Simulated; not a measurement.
Input

```yaml
crystal:
  lattice:
    - [0.0, 1.7801477522, 1.7801477522]
    - [1.7801477522, 0.0, 1.7801477522]
    - [1.7801477522, 1.7801477522, 0.0]
  atoms:
    - { symbol: C, position: [0.5, 0.5, 0.5] }
    - { symbol: C, position: [0.75, 0.75, 0.75] }
hamiltonian:
  xc: r2scan0
  pseudopotentials:
    kind: paw
    paw:
      C: "pseudopotentials/C.paw"
basis:
  ecutwfc: 500
  fft_grid_basis: typed
kpoints:
  mp_grid: { grid: [8, 8, 8], shift: [0, 0, 0] }
magnetization:
  spin_polarized: false
scf:
  occupations: { method: fermi_dirac, width: 0.1 }
```

and its output:

```
Engine: dft, aarch64-unknown-linux-gnu
Pseudopotentials: kind: paw
Pseudopotential: C, paw, valence charge 4, recommended cutoff 500 eV (meta_gga) 
Functional definition: r2SCAN0
  parameter a = 0.25
  parameter k0 = 0.174
  parameter k1 = 0.065
  parameter a1 = 4.9479
  exchange = (1 - a)*r2scan_x(k0 = k0, k1 = k1, a1 = a1) + a*exact_x
  correlation = r2scan_c
Crystal: 2 atoms, lattice volume = 11.282 Å³
Basis set: ecut = 500 eV, 283 PW (Γ), exchange–correlation on 80×80×80 points (64 copies of the dense FFT grid, shifted against one another)
Bands: 8, of which v1, the nominal top of the filled ones, is band 4 counted from 1 (3 counted from 0)
Symmetry: 48 space group operations
Space group: Fd-3m (ITA 227), of the structure as read, at distance tolerance 2.2e-5 Å
k-points: 29 of 512
Non-local potential: C, projectors of the file, l = 0: 2, l = 1: 2, l = 2: 1
PAW form: soft (Blöchl's): semilocal exchange-correlation on the pseudo side does not see the compensation charge
PAW frozen core: C, regenerated for the run's functional, and the local potential with it (the file was generated under x = pbe(κ = 0.804, μ = 0.2195149727645171), c = pbe(β = 0.06672455060314922))
PAW one-centre angular grid: C, 302 points (default); XC on 239 of its mesh's 2573 points in the sphere
Initial density: superposition of atomic densities (neutral atoms: chi_scale 0, normalization atom), corrected by the library's trained network
Initial wavefunctions: pseudopotential atomic-orbital guess
Functional: x = r2scan, c = r2scan; τ floored in thin density (d = 2e-4 eV/Å³), warm-up for x = 0.75 r2scan + 0.25 exact, c = r2scan; τ floored in thin density (d = 2e-4 eV/Å³)
SCF iter   1: F=—  HF=-503.054841 eV  |F-HF|=—  |Δ(HF+E_count)|=         —  Δρ=8.95e-3  dr2=2.44e-3  dr2_τ=3.87e-1  ethr=1.77e-3  ⟨swp⟩=5.0  Hψ=1010  notcnv=0
SCF iter   2: F=-503.111210 eV  HF=-503.111176 eV  |F-HF|=3.43e-5  |Δ(HF+E_count)|=   5.63e-2  Δρ=5.52e-3  dr2=9.53e-4  dr2_τ=6.12e-5  ethr=3.05e-5  ⟨swp⟩=3.0  Hψ=580  notcnv=0
SCF 1 stopped early in 2 iterations: F = -503.111210 eV  dr2 = 9.53e-4
Initial density: handed on by an earlier stage of this run
Initial wavefunctions: those handed on with the density
Functional: x = 0.75 r2scan + 0.25 exact, c = r2scan; τ floored in thin density (d = 2e-4 eV/Å³)
Frozen-core exchange: fock
SCF iter   1: F=—  HF=-502.939702 eV  |F-HF|=—  |Δ(HF+E_count)|=         —  Δρ=1.09e-2  dr2=5.04e-3  dr2_τ=2.31e-4  ethr=1.19e-4  ⟨swp⟩=4.2  Hψ=811  notcnv=0
SCF iter   2: F=—  HF=-502.938254 eV  |F-HF|=—  |Δ(HF+E_count)|=   1.45e-3  Δρ=4.92e-3  dr2=9.36e-4  dr2_τ=6.50e-5  ethr=5.73e-5  ⟨swp⟩=2.0  Hψ=348  notcnv=0
iter 3 solved again at ethr=1.87e-7 eV; its pass at ethr=1.05e-5 eV (dr2=1.50e-5 eV) is discarded
SCF iter   3: F=—  HF=-502.939275 eV  |F-HF|=—  |Δ(HF+E_count)|=   1.02e-3  Δρ=6.99e-4  dr2=2.16e-5  dr2_τ=1.09e-6  ethr=1.87e-7  ⟨swp⟩=2.7  Hψ=838  notcnv=0
SCF iter   4: F=—  HF=-502.939272 eV  |F-HF|=—  |Δ(HF+E_count)|=   3.13e-6  Δρ=1.01e-4  dr2=2.15e-6  dr2_τ=1.31e-8  ethr=1.87e-7  ⟨swp⟩=2.0  Hψ=348  notcnv=0
SCF iter   5: F=-502.939287 eV  HF=-502.939288 eV  |F-HF|=1.69e-7  |Δ(HF+E_count)|=   1.55e-5  Δρ=7.38e-5  dr2=3.80e-7  dr2_τ=3.59e-8  ethr=3.74e-9  ⟨swp⟩=3.7  Hψ=654  notcnv=0
SCF 2 stopped early in 5 iterations: F = -502.939287 eV  dr2 = 3.80e-7
hybrid outer 1: dexx = +1.353e-3 eV, tail = 2.99e-6 eV
Frozen-core exchange: fock
SCF iter   1: F=—  HF=-502.939285 eV  |F-HF|=—  |Δ(HF+E_count)|=         —  Δρ=2.80e-5  dr2=3.58e-8  dr2_τ=1.83e-8  ethr=1.87e-7  ⟨swp⟩=3.0  Hψ=536  notcnv=0
iter 2 solved again at ethr=1.68e-11 eV; its pass at ethr=4.03e-10 eV (dr2=1.35e-9 eV) is discarded
SCF iter   2: F=-502.939285 eV  HF=-502.939285 eV  |F-HF|=1.79e-9  |Δ(HF+E_count)|=   9.47e-9  Δρ=8.70e-6  dr2=4.34e-9  dr2_τ=3.08e-10  ethr=1.68e-11  ⟨swp⟩=2.0  Hψ=880  notcnv=0
SCF 3 converged in 2 iterations: F = -502.939285 eV  dr2 = 4.34e-9
hybrid outer 2: dexx = +3.556e-8 eV, tail = 1.05e-8 eV, Δε = 1.71e-3 eV (about 1.20e-4 eV left of the loop's levels)
hybrid SCF converged: 2 outer / 7 inner (+2 warm-up), last move |dexx| = 3.56e-8 eV, tail = 1.05e-8 eV
Stability not checked: this state was not tested for a lower state beside it, because the functional holds exact exchange (a hybrid, or Hartree-Fock), whose exchange loop this test does not read (fock_operator; see scf.lower_state_search)
Free energy (F): -502.939285 eV
Frozen-core exchange: fock
Harris-Foulkes:  -502.939285 eV  (|F-HF|=1.79e-9)
Internal energy: -502.939285 eV  (E = F + TS)
E sigma→0 (E₀):  -502.939285 eV
Fermi energy:    15.485347 eV
--- Per-component energies (eV) ---
  E_band       = 17.402909
  E_kinetic    = 184.216020
  E_local      = -119.611192  (includes V_loc(G=0)·N_el)
  E_nonlocal   = 51.870398
  E_hartree    = 26.359882
  E_xc         = -74.410507
  E_vxc        = -100.787852  (∫ρ·V_xc dr)
  E_exx        = -21.665880  (= α·E_x^exact, valence–valence)
  E_paw        = -201.037288  (= ΣΔE_a)
  E_vpaw       = -12.051403  (= ΣTr[D̂ρ^β])
  E_aug_tail   = 0.000008  (compensation charges beyond the density's cutoff)
  E_vtau       = 4.379176  (kinetic-family band-sum trace: ∫τ·v_τ [+ j·A + Jᵃ·Aᵃ] dr)
  E_ewald      = -348.591209
  E_core_change = -0.069517  (= ΣΔE_core)
  E_smearing   = -0.000000  (= −TS)
  E_closure    = 0.000000  (closes the sum)
  Σ components = -502.939285   (vs F -502.939285, Δ=0.00e0)
--- Band table (eV; the first three rows and the last of 29) ---
  k-point 0: bands = ["-11.9858", "12.4447", "12.4447", "12.4447", "20.2965", "20.2965"]
  k-point 1: bands = ["-11.5048", "9.6926", "11.7102", "11.7102", "21.2699", "21.2699"]
  k-point 2: bands = ["-10.0765", "4.8906", "10.4494", "10.4494", "22.7930", "22.7930"]
  k-point 28: bands = ["-1.4049", "-1.4049", "3.0572", "3.0572", "25.7854", "25.7854"]
  guard bands above this table: 2 of the run's 8 bands. The solve was not asked for them (output.publish_guard_bands: true or output.eigenvalues: true publishes all)
```

Launched by

```sh
dft run input.yaml --threads 4 --pin off --max-ram 8192MiB --backend cpu --events-out ev --progress --plain --runs-dir out
```

On 4 threads of Arm Neoverse N1 (shared host) this took about 3.1 s of wall time and 8.9 s of CPU time, with 0.61 GiB at the peak.
